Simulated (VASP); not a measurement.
Runs of VASP 6.6.1 on Mn. The structure is trigonal, space group R-3m (No. 166). The conventional cell has a = 3.237 Å, b = 3.237 Å, c = 9.003 Å, α = 90.00°, β = 90.00°, γ = 120.00°. Mn (site symmetry 3m) is surrounded by 3 Mn at 2.17 Å. The cell was built by a generator and needn't be a form met in nature.

| task | cell | k mesh | cutoff (eV) | mesh quality | gap on the mesh (eV) | pressure (GPa) | relaxed volume (Å³/atom) |
| --- | --- | --- | --- | --- | --- | --- | --- |
| relaxation of cell and atoms | relaxed | 6 × 6 × 6 | 600 | coarse | none | 0.5 | 10.69 |
| relaxation of cell and atoms | relaxed | 14 × 14 × 14 | 600 | not flagged | none | 0.1 | 15.22 |
| single point | Fd-3m, 15.17 Å³/atom | 14 × 14 × 14 | 520 | not flagged | none | 0.5 | - |
| single point | R-3m, 10.72 Å³/atom | 6 × 6 × 6 | 520 | coarse | none | (a) | - |

Alike in all rows: level PBE; potentials or basis VASP PAW PBE potentials, release 64 (Mn_pv); no spin polarisation; smearing gaussian 0.1 eV.

**Question.** Estimate the missing entries.

**Answer.** (a) 0.0.

Caveats: some runs use coarse meshes; the run has no spin polarisation; the volume moved by over 15 % at a fixed basis, so the end points are rough (some runs).

A gap of «none» marks a metal or a gap under the smearing width.

Wall time of the runs with 2 atoms in the input: PBE single point (2 runs), 16 to 29 s each; PBE cell relaxation (2 runs), 81 s to 4.5 min each. They ran on one MPI rank of Intel Xeon 6975P-C (Granite Rapids). Launch command: `mpirun -np 1 vasp_std > vasp.out`. This isn't a like-for-like benchmark. The hosts were shared with other jobs.
